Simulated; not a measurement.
Ribbons are cut from the relaxed ZrS2 monolayer (P-3m1, bond 2.57 Å, gap on the mesh 1.20 eV); N counts dimer lines (armchair) or zigzag chains, and the edge energy is per length, the mean of both edges over the sheet.

All numbers below come from DFT PBE, scalar-relativistic, plane waves, PAW.

Cutoff 420 eV, Gaussian smearing of 0.05 eV, energies at zero smearing, symmetry of each start kept, collinear spin where a moment is listed.

```tsv
start	atoms	k mesh	edge energy (eV/Å)	period (Å)	gap on the mesh (eV)	highest filled level or Fermi level under vacuum (eV)	size of the moment (μB per cell)
zigzag, N = 5, edge spins started opposed	15	1×1×15	0.193	3.648	1.33	6.67	0.00
armchair, N = 6	18	1×1×5	0.249	6.496	1.37	-	-
```

A dash: not computed, or not clear enough to read.

The gap is read on a mesh, which can miss the band edges, so it can be too wide.

Edges run without spin may have a lower magnetic state.

Cost: 2 runs of about 21 core-minutes in all, on Intel Xeon 6975P-C (Granite Rapids) (shared hosts).